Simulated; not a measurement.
Computed with DFT PBE, scalar-relativistic, plane waves, PAW. All cells share a 420 eV cutoff and Γ-centred k meshes spaced at most about 0.3 Å⁻¹ (about 0.25 or finer for metals, 2π included). No spin polarisation.

Each guess is relaxed in cell and atoms at zero pressure, on a coarse mesh first where it starts far from rest and then on a converged one. The steps can't lower the symmetry of the start, but it can rise. Energies are static (0 K, no zero-point motion).

Two unrelaxed guesses for Si3Ge2Pt:

A.

```xyz
6
Lattice="2.3258 -3.5029 0.0000 2.3258 3.5029 0.0000 0.0000 0.0000 6.8226" Properties=species:S:1:pos:R:3 pbc="T T T"
Si    2.3258   -2.1455    0.0000
Si    2.3258    2.1455    0.0000
Si    0.0000    0.0000    0.0000
Ge    3.8799    0.0000    3.4113
Ge    0.7716    0.0000    3.4113
Pt    2.3258    0.0000    0.0000
```

B.

```xyz
12
Lattice="3.2565 0.0000 0.0000 -1.6283 2.8202 0.0000 0.0000 0.0000 18.7346" Properties=species:S:1:pos:R:3 pbc="T T T"
Si    0.0000    1.8802    2.5254
Si    1.6283    0.9401   11.8927
Si    0.0000    1.8802    6.8419
Si    1.6283    0.9401   16.2092
Si    0.0000    0.0000    0.0000
Si    0.0000    0.0000    9.3673
Ge    0.0000    1.8802   10.7244
Ge    1.6283    0.9401    1.3571
Ge    0.0000    1.8802   17.3775
Ge    1.6283    0.9401    8.0102
Pt    0.0000    0.0000    4.6836
Pt    0.0000    0.0000   14.0509
```

Question: Where do they end, and which end is lower?

Answer: B ends lower, by 0.35 eV/atom. A: Cmmm at 18.5 Å³/atom → Cmmm at 20.4 Å³/atom; B: P6_3/mmc at 14.3 Å³/atom → P6_3/mmc at 17.4 Å³/atom. The shortest distance is 2.41 Å (Si–Si) in the end of A and 2.50 Å (Si–Pt) in the end of B. The end of A holds Si–Si units of three or more atoms (shortest 2.41 Å) and Ge–Ge chains (shortest 2.64 Å); in the end of B the shortest Si–Si distance is 2.76 Å, near bonding range too and the shortest Ge–Ge distance is 3.61 Å. End of A. Conventional cell: a = 5.417 Å, b = 9.699 Å, c = 4.655 Å. Around Si on a site of symmetry m2m lie 1 Si at 2.41 Å, 1 Pt at 2.43 Å and 2 Si at 2.71 Å; around Ge lie 2 Ge at 2.64–2.78 Å, 2 Si at 2.67 Å and 2 Pt at 2.71 Å; Pt has 2 Si at 2.43 Å, 2 Si at 2.71 Å and 4 Ge at 2.71 Å; 1 more site not described. End of B. Conventional cell: a = 3.610 Å, c = 18.529 Å. Si on a site of symmetry 3m has 3 Pt at 2.50 Å, 3 Ge at 2.72 Å and 1 Si at 2.76 Å; Ge has 6 Si at 2.57–2.72 Å; Pt is surrounded by 6 Si at 2.50 Å; 1 more site not described.

Cells without such a test can be saddle points. Shaken at random and relaxed again, the end of B came back. Even the lowest of the cells shown lies +0.08 eV/atom against the elements. Spin–orbit coupling, which can matter for Pt, is left out. Some candidate types were left out of the draw beforehand, so a known form may be missing.
